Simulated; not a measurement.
**Relaxing iron (dhcp)**

Computed with DFT, BLYP, plane waves (420 eV) with PAW, scalar-relativistic. (PAW data from PBE, frozen cores regenerated.)

k-point mesh 14×14×4, Fermi-Dirac smearing 0.05 eV, starting moments 2.50 ×2, -2.50 ×2 μB. Cell and atoms relax.

Starting structure:

```yaml
crystal:
  lattice:
    - [2.5537576109, 0.0, 0.0]
    - [-1.2768788055, 2.2116189662, 0.0]
    - [0.0, 0.0, 8.3405723573]
  atoms:
    - { symbol: Fe, position: [0.0, 0.0, 0.0], spin: 2.5 }
    - { symbol: Fe, position: [0.0, 0.0, 0.5], spin: 2.5 }
    - { symbol: Fe, position: [0.3333333333, 0.6666666667, 0.25], spin: -2.5 }
    - { symbol: Fe, position: [0.6666666667, 0.3333333333, 0.75], spin: -2.5 }
hamiltonian:
  xc: blyp
  pseudopotentials:
    kind: paw
    paw:
      Fe: "pseudopotentials/Fe.paw"
basis:
  ecutwfc: 420
  fft_grid_basis: typed
kpoints:
  mp_grid: { grid: [14, 14, 4], shift: [0, 0, 0] }
magnetization:
  spin_polarized: true
scf:
  occupations: { method: fermi_dirac, width: 0.05 }
relax:
  max_steps: 60
  f_tol: 0.01
  cell: {}
```

What cell does the relaxation end in?

P6_3/mmc (spin ignored) with a = 2.486 Å, c = 8.146 Å (c/a = 3.277); 10.90 Å³ per atom against 11.78 at the start (-7.5 %).

How much energy does the relaxation gain?

26.2 meV per atom.

Path of the relaxation (the plane waves are chosen anew near the end, which can shift the energy a little):

```json
{"step": "0", "E − E(final) (meV/atom)": "26.18", "V (Å³/atom)": "11.777", "P (GPa)": "-8.43", "max force (eV/Å)": "0.000"}
{"step": "1", "E − E(final) (meV/atom)": "9.17", "V (Å³/atom)": "11.433", "P (GPa)": "-5.20", "max force (eV/Å)": "0.000"}
{"step": "2", "E − E(final) (meV/atom)": "0.08", "V (Å³/atom)": "10.891", "P (GPa)": "0.72", "max force (eV/Å)": "0.000"}
{"step": "3", "E − E(final) (meV/atom)": "-0.47", "V (Å³/atom)": "10.913", "P (GPa)": "-0.08", "max force (eV/Å)": "0.000"}
{"step": "4", "E − E(final) (meV/atom)": "-0.49", "V (Å³/atom)": "10.901", "P (GPa)": "0.04", "max force (eV/Å)": "0.000"}
{"step": "5", "E − E(final) (meV/atom)": "-0.49", "V (Å³/atom)": "10.905", "P (GPa)": "-0.01", "max force (eV/Å)": "0.000"}
{"step": "6", "E − E(final) (meV/atom)": "0.00", "V (Å³/atom)": "10.905", "P (GPa)": "-0.09", "max force (eV/Å)": "0.000"}
{"step": "7", "E − E(final) (meV/atom)": "-0.01", "V (Å³/atom)": "10.898", "P (GPa)": "0.00", "max force (eV/Å)": "0.000"}
{"step": "8", "E − E(final) (meV/atom)": "0.00", "V (Å³/atom)": "10.898", "P (GPa)": "0.00", "max force (eV/Å)": "0.000"}
```

Which magnetic state does it end in?

ferrimagnetic, largest moment 1.30 μB in the atomic sphere; moments -1.30 ×2, 0.62 ×2 μB.

The BLYP relaxation behind this (4 atoms in its input) needed 2.1 min (wall time) on 2 threads of Arm Neoverse V1. The host was shared with other jobs. The program was a development build.
